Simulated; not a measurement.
## Structure optimisation: sodium, beta-Sn type

These are results of DFT, PBEsol, plane waves (420 eV) with PAW, scalar-relativistic, not measurements. (PAW data from PBE, frozen cores regenerated.)

k-point mesh 10×10×7, Fermi-Dirac smearing 0.1 eV, no spin polarisation. Cell and atoms relax.

Starting structure:

```yaml
crystal:
  lattice:
    - [-3.3098293414, 3.3098293414, 1.8071668204]
    - [3.3098293414, -3.3098293414, 1.8071668204]
    - [3.3098293414, 3.3098293414, -1.8071668204]
  atoms:
    - { symbol: Na, position: [0.0, 0.0, 0.0] }
    - { symbol: Na, position: [0.75, 0.25, 0.5] }
hamiltonian:
  xc: pbesol
  pseudopotentials:
    kind: paw
    paw:
      Na: "pseudopotentials/Na.paw"
basis:
  ecutwfc: 420
  fft_grid_basis: typed
kpoints:
  mp_grid: { grid: [10, 10, 7], shift: [0, 0, 0] }
magnetization:
  spin_polarized: false
scf:
  occupations: { method: fermi_dirac, width: 0.1 }
relax:
  max_steps: 60
  f_tol: 0.01
  cell: {}
```

Problem. The pressure at the start is -0.3 GPa. By how much does the volume change?

Solution. From 39.59 to 36.61 Å³ per atom, -7.5 %. The final cell has a = 3.626 Å, b = 12.410 Å, c = 3.713 Å, β = 118.77°.

The cell has left the beta-Sn structure type; it ends in C2/c.

Problem. How much energy does the relaxation gain?

Solution. 70.6 meV per atom.

The k-point mesh keeps fewer symmetry operations than the starting structure has, so the cell can leave it.

Time and hardware: the PBEsol relaxation behind this (2 atoms in its input) took 66 s of wall time on 2 threads of Arm Neoverse V1. The host was shared, and the program was a development build.
